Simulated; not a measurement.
# Polymorphs of VMo2S6

The calculation used DFT PBE, scalar-relativistic, plane waves, PAW. All cells share a 420 eV cutoff and Γ-centred k meshes spaced at most about 0.3 Å⁻¹ (about 0.25 or finer for metals, 2π included). Spin is collinear in cells that carry moments; the others ran without spin or lost their moments.

Formation energies are uncorrected and refer to the elements' standard structures at the same level.

These are static total energies at zero pressure. Only the structures computed here compete, so a lower one can exist. For metals, differences of a few meV/atom aren't resolved. No dispersion correction is applied, so the spacing and binding between layers, chains or molecules are poorly described (P-62m, P-31m, P-3m1 at 19.9 Å³/atom, P-3m1 at 20.1 Å³/atom, P-3m1 at 21.7 Å³/atom), and this can change margins and order among such cells. In P-62m, P-31m an odd number of electrons in the primitive cell allows no gap without spin; a larger cell or a magnetic state could open one. No Hubbard U is applied to the 3d shell of V. The reference form of S is held partly by dispersion forces, which this level lacks. The magnetic state reached may not be the lowest.

Invented guesses were relaxed alike, and ends that match in structure, energy and magnetic state were merged. ΔE counts from the first row. Coordination counts S atoms around Mo and V (those within 1.25 times the shortest such distance or 1.15 times the sum of covalent radii). The ends were matched against large subsets of the Crystallography Open Database and the Materials Project, so a missing match doesn't prove that a structure is unreported.

```csv
#,reached from,type and space group,atoms,Å³/atom,coordination,ΔE (meV/atom),gap on mesh (eV),moments,in databases
1,V/Mo ordered on a cell of MoS2,P-62m (No. 189),9,21.5,"V 6, Mo 6",0,0.00,none,no match
2,V and Mo ordered on cadmium iodide sites,P-31m (No. 162),9,20.3,"V 6, Mo 6",156,0.00,none,no match
3,V/Mo ordered on a cell of MoS2,P-3m1 (No. 164),9,19.9,"V 6, Mo 6",169,0.00,none,no match
4,V and Mo ordered on cadmium iodide sites,P-3m1 (No. 164),9,20.1,"V 6, Mo 6",169,0.00,none,no match
5,V/Mo ordered on a cell of VS2,P-3m1 (No. 164),9,21.7,"V 6, Mo 6",170,0.00,"parallel, 0.2 μB",no match
```

The lowest: Space group P-62m (No. 189), hexagonal, a = 5.532 Å, c = 7.301 Å. Around V lie 6 S at 2.36 Å and 6 Mo at 3.19 Å; Mo has 6 S at 2.41 Å, 3 Mo at 3.19 Å and 3 V at 3.19 Å; S is surrounded by 1 V at 2.36 Å and 2 Mo at 2.41 Å. Its energy over the elements is −0.87 eV/atom. Whether it is stable depends on the other phases of the system, which aren't compared here. An observed structure of this formula, if there is one, may be missing.

```yaml
crystal:
  lattice:
    - [5.53226, 0.00000, 0.00000]
    - [-2.76613, 4.79108, 0.00000]
    - [0.00000, 0.00000, 7.30132]
  atoms:
    - { symbol: V, position: [0.00000, 0.00000, 0.00000] }
    - { symbol: Mo, position: [0.66667, 0.33333, 0.00000] }
    - { symbol: Mo, position: [0.33333, 0.66667, 0.00000] }
    - { symbol: S, position: [0.00000, 0.32653, 0.20861] }
    - { symbol: S, position: [0.67347, 0.67347, 0.20861] }
    - { symbol: S, position: [0.32653, 0.00000, 0.20861] }
    - { symbol: S, position: [0.00000, 0.32653, 0.79139] }
    - { symbol: S, position: [0.67347, 0.67347, 0.79139] }
    - { symbol: S, position: [0.32653, 0.00000, 0.79139] }
```

The second: Space group P-31m (No. 162), trigonal, a = 5.512 Å, c = 6.931 Å. V is surrounded by 6 S at 2.36 Å and 6 Mo at 3.18 Å; Mo has 6 S at 2.42 Å, 3 Mo at 3.18 Å and 3 V at 3.18 Å; S has 1 V at 2.36 Å and 2 Mo at 2.42 Å. Counting S atoms around Mo and V, the first and the second both have V 6, Mo 6. Shaken at random and relaxed again, row 3 came back. Cells without such a test can be saddle points.

```
CELL_PARAMETERS angstrom
5.51188 0.00000 0.00000
-2.75594 4.77343 0.00000
0.00000 0.00000 6.93137
ATOMIC_POSITIONS crystal
V 0.00000 0.00000 0.00000
Mo 0.33333 0.66667 0.00000
Mo 0.66667 0.33333 0.00000
S 0.67600 0.00000 0.77678
S 0.32400 0.32400 0.77678
S 0.00000 0.67600 0.77678
S 0.32400 0.00000 0.22322
S 0.00000 0.32400 0.22322
S 0.67600 0.67600 0.22322
```

Some candidate types were left out of the draw beforehand, so a known form may be missing.
